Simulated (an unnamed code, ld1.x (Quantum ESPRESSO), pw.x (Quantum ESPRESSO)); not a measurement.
From atom to crystal: RRKJ potential for tungsten

* Element: W
* Generator: ld1.x (Quantum ESPRESSO) 7.5
* Type: norm-conserving RRKJ (Kleinman–Bylander form)
* Functional: PBEsol
* Relativity: scalar-relativistic
* Frozen core: [Xe] 4f14
* Valence charge: 6
* Reference configuration: 5d4 6s2 6p0
* Partial waves: 6p (bound, empty): rc 3.05 bohr; 5d (bound): rc 1.60 bohr; 6s (bound): rc 2.40 bohr
* Local potential: the s channel
* Core correction: a·sin(br)/r model core, default radius (core density twice the valence density)

Atomic tests: cutoffs needed: 50 Ry and 70 Ry (the cutoffs (Ry, on a coarse ladder) from which the occupation-weighted sum of valence levels, in a spherical-Bessel basis at the reference potential, stays within 10 and 1 mRy of its value at 400 Ry); ghost test: no extra level below or beside the all-electron valence levels (p, d, s, f tested) (spherical-Bessel basis up to 400 Ry, 20 bohr box); largest excitation error: -202 meV (all-electron minus pseudo) for 5d3 6s0 6p0, out of 7 test configurations.

Crystal test: bcc W in pw.x 7.5, no spin, 15³ k-points, Fermi–Dirac smearing 0.01 Ry, cutoffs 85/340 Ry. The reference is all-electron LAPW (unnamed code) with the same functional, mesh and smearing; V0 and B0 come from Birch–Murnaghan fits to the pressures at five volumes. Errors are pseudo minus all-electron; Δ is the rms difference of the E(V) curves that follow from these fits, minima aligned, over ±6 % about the mean V0. Mesh and smearing are coarse, so the numbers serve the comparison and aren't converged zero-temperature values; the lattice is a test structure that the element need not adopt.

| V (Å³/atom) | P all-electron (GPa) | P pseudo (GPa) |
| --- | --- | --- |
| 14.903 | 18.56 | 25.55 |
| 15.295 | 8.81 | 15.13 |
| 15.687 | 0.22 | 5.97 |
| 16.079 | -7.35 | -2.08 |
| 16.471 | -14.00 | -9.17 |

All-electron: a0 = 3.155 Å (V0 = 15.70 Å³/atom), B0 = 321.1 GPa.

Pseudopotential: mean pressure error (GPa): +5.83; a0 (Å): 3.173; a0 error (%): +0.58; B0 error (%): -0.9; Δ (meV/atom): 19.4. The largest radius (3.05 bohr) exceeds half the bond length (2.58 bohr), so the spheres overlap, which is one possible source of error among others. This is a poor potential for the solid.

Problem. At the middle volume, how do free energy and pressure move when the wave cutoff is lowered (ecutrho kept at four times it)?

Solution.

```tsv
cutoff (Ry)	shift of F (meV/atom)	shift of P (GPa)
38	+321.1	-2.14
51	+109.4	-4.36
68	+4.3	-0.51
```

The run at the middle volume (120 k-points, 7 iterations) took about 9.9 s on one core of a shared host (Neoverse-V2, 32 threads, 247 GiB, load 14).
